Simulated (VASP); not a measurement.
# WSe2 in VASP: one cell, several levels of theory, part 2 of 2

The system is WSe2 built on the CdI2 prototype, a generated structure that needn't be the ground state.

VASP 6.6.1, plane waves, PAW.

**4. PBEsol at this geometry**

The input, INCAR:

```
ENCUT = 520.000000
SIGMA = 0.020000
EDIFF = 1.00e-07
GGA = PS
PREC = Accurate
IBRION = -1
ISIF = 2
ISMEAR = -1
NBANDS = 20
NELM = 120
NSW = 0
LASPH = .TRUE.
LCHARG = .FALSE.
LWAVE = .FALSE.
LREAL = .FALSE.
```

The input, KPOINTS:

```
KPOINTS created by Atomic Simulation Environment
0
Gamma
12 12 4
0 0 0
```

The input, KPOINTS_OPT:

```
special points
8
Reciprocal
0.0000000000 0.0000000000 0.0000000000 1
0.5000000000 0.0000000000 0.0000000000 1
0.3333333333 0.3333333333 0.0000000000 1
0.0000000000 0.0000000000 0.5000000000 1
0.5000000000 0.0000000000 0.5000000000 1
0.3333333333 0.3333333333 0.5000000000 1
0.3333333333 0.3333333333 0.1000000000 1
0.2000000000 0.2000000000 0.5000000000 1
```

The input, POSCAR:

```
W  Se
 1.0000000000000000
     3.3153441671493256    0.0000000000293517   -0.0000000000000000
    -1.6576720836000822    2.8711722710252028   -0.0000000000000000
    -0.0000000000000000   -0.0000000000000000    6.5191987535271920
 W   Se
   1   2
Cartesian
  0.0000000000000000 -0.0000000000000000 -0.0000000000000000
 -0.0000000000169462  1.9141148473599190  1.6765317860890214
  1.6576720835661900  0.9570574236946352  4.8426669674381708
```

Potentials: the recommended PBE PAW datasets, 26 valence electrons in the neutral cell.

On the command line:

```
$ mpirun -np 1 vasp_std
```

Standard output, without the iteration lines:

```text
POSCAR found type information on POSCAR W Se
 POSCAR found :  2 types and       3 ions
 -----------------------------------------------------------------------------
|                                                                             |
|                                                                             |
|     You enforced a specific xc type in the INCAR file but a different       |
|     I HOPE YOU KNOW WHAT YOU ARE DOING!                                     |
|                                                                             |
 -----------------------------------------------------------------------------

 LDA part: xc-table for (Slater+PW92), standard interpolation
 POSCAR, INCAR and KPOINTS ok, starting setup
 FFT: planning ... GRIDC
 FFT: planning ... GRID_SOFT
 FFT: planning ... GRID
 WAVECAR not read
 entering main loop
 Start KPOINTS_OPT (optional k-point list driver)
k-point batch [1-8\8]
```

OSZICAR:

```text
N       E                     dE             d eps       ncg     rms          rms(c)
DAV:   1     0.191462590526E+03    0.19146E+03   -0.12689E+04  2768   0.126E+03
DAV:   2    -0.137671371728E+02   -0.20523E+03   -0.19925E+03  3260   0.329E+02
DAV:   3    -0.233957555787E+02   -0.96286E+01   -0.95219E+01  3436   0.655E+01
DAV:   4    -0.235146190001E+02   -0.11886E+00   -0.11877E+00  3208   0.784E+00
DAV:   5    -0.235158045443E+02   -0.11855E-02   -0.11855E-02  3300   0.859E-01    0.205E+01
DAV:   6    -0.227623921586E+02    0.75341E+00   -0.65173E+00  2948   0.147E+01    0.723E+00
DAV:   7    -0.225866871040E+02    0.17571E+00   -0.25030E+00  2900   0.759E+00    0.492E+00
DAV:   8    -0.224867431787E+02    0.99944E-01   -0.45488E-01  3052   0.392E+00    0.720E-01
DAV:   9    -0.224865159229E+02    0.22726E-03   -0.14708E-02  3104   0.765E-01    0.320E-01
DAV:  10    -0.224863068539E+02    0.20907E-03   -0.18782E-03  3120   0.333E-01    0.408E-02
DAV:  11    -0.224863257683E+02   -0.18914E-04   -0.33842E-04  3196   0.119E-01    0.713E-02
DAV:  12    -0.224863203815E+02    0.53869E-05   -0.25044E-05  3056   0.328E-02    0.366E-02
DAV:  13    -0.224863257551E+02   -0.53737E-05   -0.11623E-05  3048   0.230E-02    0.455E-03
DAV:  14    -0.224863256515E+02    0.10361E-06   -0.57389E-07  3256   0.440E-03    0.306E-03
DAV:  15    -0.224863256184E+02    0.33153E-07   -0.74041E-08  2128   0.170E-03
   1 F= -.22486326E+02 E0= -.22485398E+02  d E =-.185467E-02
       N       E                     dE             ncg
DAV:   1     0.194894559710E+04   -0.69930E+04      320
DAV:   2     0.358469400096E+03   -0.15905E+04      376
DAV:   3     0.287780081416E+03   -0.70689E+02      404
DAV:   4     0.286678861823E+03   -0.11012E+01      352
DAV:   5     0.286667536048E+03   -0.11326E-01      392
DAV:   6     0.286667293219E+03   -0.24283E-03      372
DAV:   7     0.286667284824E+03   -0.83946E-05      400
DAV:   8     0.286667284474E+03   -0.34986E-06      328
DAV:   9     0.286667284460E+03   -0.14123E-07      240
```

From OUTCAR:

```text
k-points           NKPTS =     69   k-points in BZ     NKDIM =     69   number of bands    NBANDS=     20

   NELECT =      26.0000    total number of electrons

   dimension x,y,z NGX =    28 NGY =   28 NGZ =   48
   dimension x,y,z NGXF=    56 NGYF=   56 NGZF=   96

  energy-cutoff  :      520.00
  volume of cell :       62.06
      direct lattice vectors                 reciprocal lattice vectors
     3.315344167  0.000000000  0.000000000     0.301627810  0.174144897  0.000000000
    -1.657672084  2.871172271  0.000000000    -0.000000000  0.348289794  0.000000000
     0.000000000  0.000000000  6.519198754     0.000000000  0.000000000  0.153393084

 k-points in reciprocal lattice and weights: KPOINTS created by Atomic Simulation Env
   0.00000000  0.00000000  0.00000000       0.002
   0.08333333 -0.00000000  0.00000000       0.010
   0.16666667 -0.00000000  0.00000000       0.010
   0.25000000  0.00000000  0.00000000       0.010
   0.33333333  0.00000000  0.00000000       0.010
   0.41666667  0.00000000  0.00000000       0.010
   0.50000000  0.00000000  0.00000000       0.005
   0.08333333  0.08333333  0.00000000       0.010
[... 61 more k-points ...]

 E-fermi :   6.4167

 k-point     1 :       0.0000    0.0000    0.0000
  band No.  band energies     occupation
      1     -68.3994      2.00000
      2     -32.5661      2.00000
      3     -32.5661      2.00000
      4     -32.5574      2.00000
      5      -9.2229      2.00000
      6      -7.7458      2.00000
      7      -1.0943      2.00000
      8       2.8185      2.00000
      9       2.8185      2.00000
     10       4.5676      2.00000
     11       4.8481      2.00000
     12       5.6510      2.00000
     13       5.6510      2.00000
     14       6.5324      0.00613
     15       6.5324      0.00613
     16       9.7579      0.00000
     17       9.7579      0.00000
     18      10.9047      0.00000
     19      11.9138      0.00000
     20      15.7083      0.00000

 k-point     2 :       0.0833   -0.0000    0.0000
  band No.  band energies     occupation
      1     -68.3988      2.00000
      2     -32.5807      2.00000
      3     -32.5695      2.00000
      4     -32.5546      2.00000
      5      -9.1156      2.00000
      6      -7.7072      2.00000
      7      -0.9515      2.00000
      8       2.4943      2.00000
      9       2.8758      2.00000
     10       4.6106      2.00000
     11       4.7990      2.00000
     12       5.1920      2.00000
     13       5.2835      2.00000
     14       6.4670      0.14963
     15       6.8448      0.00000
     16       9.3638      0.00000
     17       9.7169      0.00000
     18      11.4484      0.00000
     19      12.5928      0.00000
     20      15.2593      0.00000

 k-point     3 :       0.1667   -0.0000    0.0000
  band No.  band energies     occupation
      1     -68.3971      2.00000
      2     -32.6205      2.00000
      3     -32.5789      2.00000
      4     -32.5470      2.00000
      5      -8.8066      2.00000
      6      -7.5975      2.00000
      7      -0.5422      2.00000
      8       1.9009      2.00000
      9       2.9897      2.00000
     10       3.4428      2.00000
     11       4.7579      2.00000
     12       4.7880      2.00000
     13       4.9694      2.00000
     14       6.4283      0.71742
     15       7.1830      0.00000
     16       9.1167      0.00000
     17       9.7242      0.00000
     18      12.3199      0.00000
     19      13.5042      0.00000
     20      15.1170      0.00000

 k-point     4 :       0.2500    0.0000    0.0000
  band No.  band energies     occupation
      1     -68.3947      2.00000
      2     -32.6743      2.00000
      3     -32.5917      2.00000
      4     -32.5365      2.00000
      5      -8.3391      2.00000
      6      -7.4346      2.00000
      7       0.0475      2.00000
      8       1.3958      2.00000
      9       1.9538      2.00000
     10       2.9966      2.00000
     11       4.2415      2.00000
     12       4.5459      2.00000
     13       4.7403      2.00000
     14       6.6571      0.00001
     15       7.3278      0.00000
     16       9.5614      0.00000
     17       9.8878      0.00000
     18      12.3942      0.00000
     19      13.3334      0.00000
     20      14.2620      0.00000

 k-point     5 :       0.3333    0.0000    0.0000
  band No.  band energies     occupation
      1     -68.3924      2.00000
      2     -32.7276      2.00000
      3     -32.6045      2.00000
      4     -32.5260      2.00000
      5      -7.8089      2.00000
      6      -7.2369      2.00000
      7       0.2413      2.00000
      8       0.8873      2.00000
      9       1.3226      2.00000
     10       2.8363      2.00000
     11       3.3749      2.00000
     12       4.5709      2.00000
     13       4.5745      2.00000
     14       7.2114      0.00000
     15       7.4541      0.00000
     16      10.0879      0.00000
     17      10.0924      0.00000
     18      11.6760      0.00000
     19      12.6203      0.00000
     20      13.6796      0.00000

 k-point     6 :       0.4167    0.0000    0.0000
  band No.  band energies     occupation
      1     -68.3907      2.00000
      2     -32.7663      2.00000
      3     -32.6138      2.00000
      4     -32.5184      2.00000
      5      -7.4174      2.00000
      6      -6.9963      2.00000
      7      -0.6035      2.00000
      8       0.9056      2.00000
      9       1.5768      2.00000
     10       2.6659      2.00000
     11       2.7971      2.00000
     12       4.4638      2.00000
     13       4.6468      2.00000
     14       7.6471      0.00000
     15       7.8662      0.00000
     16       9.6427      0.00000
     17      10.2294      0.00000
     18      11.5670      0.00000
     19      12.1096      0.00000
     20      13.6347      0.00000

[... the tables of k-points 7 to 69 left out ...]

  Total       -0.9218403     -0.9218403      0.3166262      0.0000000      0.0000000     -0.0000000
  in kB      -23.8003950    -23.8003950      8.1747654      0.0000000      0.0000000     -0.0000000
  external PRESSURE =     -13.1420082 kB  Pullay stress =       0.0000000 kB

 POSITION                                       TOTAL-FORCE (eV/Angst)
 -----------------------------------------------------------------------------------
      0.00000      0.00000      0.00000        -0.000000     -0.000000      0.000000
     -0.00000      1.91411      1.67653         0.000000     -0.000000      0.109812
      1.65767      0.95706      4.84267        -0.000000      0.000000     -0.109812
 -----------------------------------------------------------------------------------
    total drift:                               -0.000000     -0.000000     -0.000000

  FREE ENERGIE OF THE ION-ELECTRON SYSTEM (eV)
  ---------------------------------------------------
  free  energy   TOTEN  =       -22.4863256184 eV

  energy  without entropy=      -22.4844709461  energy(sigma->0) =      -22.48539828
```

Hardware: 1 MPI rank of Intel Xeon Platinum 8488C, shared host.

The levels at the points of KPOINTS_OPT are read from vasprun.xml.

Levels at the named points, in eV from the top of band v (v: the last filled band by count, c: the next):

| point | v−1 | v | c | c+1 |
| --- | --- | --- | --- | --- |
| Γ | -1.49 | -1.49 | -0.61 | -0.61 |
| M | -2.71 | -2.47 | 0.61 | 1.06 |
| K | -4.58 | 0.00 | 0.13 | 0.13 |
| A | -1.50 | -1.16 | -0.73 | -0.73 |
| L | -3.17 | -2.20 | 0.61 | 1.21 |
| H | -4.69 | -0.57 | -0.57 | 0.00 |

With PBEsol the last filled band overlaps the next by 0.96 eV, so there is no gap. The pressure is -1.31 GPa, and the largest force is 0.110 eV/Å, on atom 2 (Se).

**5. Summary**

What follows sums up all 2 parts.

```
 level  gap (eV)  pressure (GPa)  largest force (eV/Å)  unnamed: gap (eV)  unnamed: pressure (GPa)  unnamed: force (eV/Å)
   PBE     -0.95            3.41                 0.384             -0.96                    3.13                 0.344
   LDA     -0.95           -3.68                 0.069             -0.95                   -4.30                 0.156
PBEsol     -0.96           -1.31                 0.110             -0.96                   -1.67                 0.061
```

A negative gap is an overlap of bands.

What this shows: No gap over 0.02 eV opens at any of these levels. Spin-orbit coupling is left out, though the cell holds W (Z = 74); in an element this heavy it can shift bands and gaps by tenths of an eV. At this one volume the pressure spans -3.7 GPa (LDA) to 3.4 GPa (PBE): PBE wants the largest cell and LDA the smallest. Forces up to 0.38 eV/Å (PBE) show atoms off their equilibrium places at that level; the least is 0.069 eV/Å (LDA). The two programs agree on the overlap of the bands within 0.01 eV. Datasets and cutoffs are each program's own. VASP's cell holds 26 valence electrons and the unnamed code's 46. LDA means the Perdew–Zunger form in VASP and the Perdew–Wang form in the unnamed code.

Wall-clock times with 3 atoms in the input: LDA single point, 78 s; PBE single point, 91 s; PBEsol single point, 1.8 min. They ran on one MPI rank of Intel Xeon Platinum 8488C. Each time covers all that its run computed. The machines were shared with other jobs.
